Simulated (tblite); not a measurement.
## HfS₂: one setting at a time in tblite

Simulated with tblite 0.8.0. This is a test of settings. The cell was built from a prototype and was relaxed with r2SCAN+rVV10 in plane waves (unnamed code). Not every such cell is a known phase. All runs are without spin polarisation.

It is trigonal, P-3m1 (No. 164); conventional cell a = 3.630 Å, c = 5.878 Å, 22.36 Å³ an atom. Hf is surrounded by 6 S at 2.54 Å; S is surrounded by 3 Hf at 2.54 Å.

The base run uses GFN1-xTB on a cluster of 54 atoms.

```python
import json
from ase import Atoms
from ase.build import make_supercell
from ase.units import Bohr, GPa, Hartree
from tblite.interface import Calculator

atoms = Atoms(['Hf', 'S', 'S'],
              cell=[[3.63029595, 0.0, 0.0], [-1.81514798, 3.14392852, 0.0], [0.0, 0.0, 5.87835817]],
              scaled_positions=[[0.0, 0.0, 0.0], [0.333333333, 0.666666667, 0.244627971], [0.666666667, 0.333333333, 0.755372029]],
              pbc=True)
cluster = make_supercell(atoms, [[3, 0, 0], [0, 3, 0], [0, 0, 2]])
calc = Calculator('GFN1-xTB', cluster.numbers, cluster.positions / Bohr, lattice=cluster.cell[:] / Bohr, periodic=cluster.pbc)
calc.set('temperature', 0.02 / Hartree)
calc.set('max-iter', 150)
res = calc.singlepoint()
levels = res.get('orbital-energies') * Hartree
nv = round(res.get('orbital-occupations').sum() / 2)
cells = len(cluster) // len(atoms)
out = {'energy_per_cell': res.get('energy') * Hartree / cells, 'homo': levels[nv - 1], 'lumo': levels[nv],
       'stress': (-res.get('virial') * Hartree / cluster.get_volume() / GPa).tolist(), 'charges': res.get('charges')[:len(atoms)].tolist(), 'electrons': 2 * nv / cells}
json.dump(out, open('results.json', 'w'))
for key, value in out.items():
    print(key, value)
```

Command: `python run.py`. It took 5.8 s on 1 thread of Arm Neoverse N1, on a shared host, peak memory 0.12 GiB.

It converged with a gap of 0.96 eV and a pressure of 1.62 GPa (positive in compression). xTB was fitted to molecules, so gaps, charges and pressures of solids can be far off.

Each further run moved one setting: method (Hamiltonian); temperature (electronic temperature in eV); mixer-damping (damping of the charge mixer); charge (charge of the whole cluster); cluster (size of the cluster in conventional cells). Changes are from the base run, which isn't itself converged in every setting; energies of another Hamiltonian, functional, basis or charge aren't compared, and those at a high electronic temperature are mostly its entropy term.

```
                          setting  how it ended  gap change (eV)  energy change (meV/atom)  pressure change (GPa)  time (s)
               method = IPEA1-xTB     converged            -0.20                         –                  -2.07       5.2
                temperature = 0.3     converged             0.23                     -49.8                   0.21       5.8
              mixer-damping = 0.7     converged             0.00                       0.0                   0.00       5.7
  charge = -2.0 (poor on purpose)     converged                –                         –                      –       7.7
cluster = 1x1x1 (poor on purpose)     converged            -0.36                    2875.4                  20.55       1.2
                  cluster = 4x4x3     converged             0.00                     -40.5                   0.00        34
```

mixer-damping = 0.7 changes nothing that matters here.

No spin-orbit coupling is included; it can move band edges with weight on the heavy atoms by tenths of an eV.
